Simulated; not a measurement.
## LaSb (rocksalt structure)

Computed with an electronic-structure code (plane waves, PAW, 420 eV cutoff): PBE with spin–orbit coupling, two-component spinors, 10×10×10 k-mesh, Gaussian smearing of 0.05 eV; PAW files: the program's generated set soft_2.

```
La Sb
1.0
     0.00000    3.27170    3.27170
     3.27170    0.00000    3.27170
     3.27170    3.27170    0.00000
La Sb
1 1
Cartesian
  3.2717 3.2717 3.2717
  0.0000 0.0000 0.0000
```

The start was a prototype's sites filled with these elements; the Crystallography Open Database holds the compound in this structure.

Cell and atoms are those of this level's equilibrium.

The cell has space group Fm-3m (read at 0.01 Å). In it the stress is 0.08, 0.08, 0.08, 0.00, 0.00, 0.00 GPa and the largest force component 0.000 eV/Å. Each change below starts from this cell, without further relaxation. Stress is in GPa, positive in compression, in the order xx, yy, zz, yz, xz, xy; energies are counted from the cell above and are free energies with the smearing's entropy, which match forces and stress in a metal.

Task: What happens when atom 2 (Sb) is moved by 0.02 Å along x?

Result: The energy changes by 0.7 meV per cell, and the force on it along the shift is -0.069 eV/Å (−F/u = 3.46 eV/Å²). Stress: 0.10, 0.07, 0.07, 0.00, 0.00, 0.00.
```
atom  Fx (eV/Å)     Fy     Fz
 La1      0.069  0.000  0.000
 Sb2     -0.069  0.000  0.000
```

Task: What stress follows from an engineering strain of 2 % in xy, atoms carried along?

Result: 0.08, 0.08, 0.07, 0.00, 0.00, -0.37 GPa; the energy changes by 1.6 meV per cell.
The change of the stress over the strain gives a clamped-atom stiffness of about 18.5 GPa for this component.
In a harmonic crystal the energy would rise by V(½Cε² − σ₀ε), with σ₀ the stress of the unstrained cell, = 1.6 meV, which matches.

Time and hardware: 3 timed runs behind this (inputs of 2 atoms) took 23 to 37 s of wall time each, on 4 threads of Intel Xeon at 2.7 GHz. Launch command: `dft run input.yaml --threads 4 --pin off --max-ram 8192MiB --backend cpu --events-out ev --progress --plain --runs-dir out`. The hosts were shared, so the times are rough. The program was a development build.
